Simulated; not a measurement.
# Forms of Hf4H3: one energy to predict

Level of theory: DFT PBE, scalar-relativistic, plane waves, PAW. Settings: cutoff 420 eV, Γ-centred meshes spaced at most about 0.3 Å⁻¹, and about 0.25 Å⁻¹ or finer for metals (2π included), Gaussian smearing. No spin polarisation.

These are static total energies at zero pressure. Rows are sorted by volume; energies count from the lowest form computed. Coordination counts H atoms around Hf (those within 1.25 times the shortest such distance or 1.15 times the sum of covalent radii, 1.27 where that leaves under three; a plus sign parts nearer from farther groups; a slash parts the counts of unlike sites).

```
row    form    source  atoms  coordination  V (Å³/atom)  gap on mesh (eV)  ΔE (meV/atom)
  1    Cmmm  invented      7        Hf 4/5         13.3                 0            111
  2    R-3m  invented      7        Hf 3/6         13.3                 0            112
  3  I4/mmm  invented      7        Hf 4/5         13.3                 0              ?
  4    R-3m  invented      7      Hf 3/1+3         13.8                 0            107
  5   P-42m  invented      7          Hf 3         14.2                 0              0
  6   P-43m  invented      7          Hf 3         14.3                 0             44
```

The cell of row 3:

Space group I4/mmm (No. 139). a = 4.481 Å, b = 4.481 Å, c = 9.288 Å, α = 90.00°, β = 90.00°, γ = 90.00°
| atom | site | symmetry | x | y | z |
| --- | --- | --- | --- | --- | --- |
| Hf | 4e | 4mm | 0.0000 | 0.0000 | 0.2480 |
| Hf | 4c | mmm. | 0.0000 | 0.5000 | 0.0000 |
| H | 4d | -4m2 | 0.0000 | 0.5000 | 0.2500 |
| H | 2b | 4/mmm | 0.5000 | 0.5000 | 0.0000 |

Task: Estimate the missing energy, and say where the row ranks.

Result: 117 meV/atom, which puts it above row 2, the highest in the table. Counting H atoms around Hf, row 3 has Hf 4/5 and the lowest form (row 5) has Hf 3.

An observed structure of this formula, if there is one, may be missing.

The k mesh leaves some 4 meV/atom of noise in the energy of each metallic cell. Spin–orbit coupling, which can matter for Hf, is left out. With hydrogen, zero-point motion can shift such differences by 10 meV/atom or more. Cells relaxed within their symmetry can be saddle points. Some candidate types were left out of the draw beforehand, so a known form may be missing.
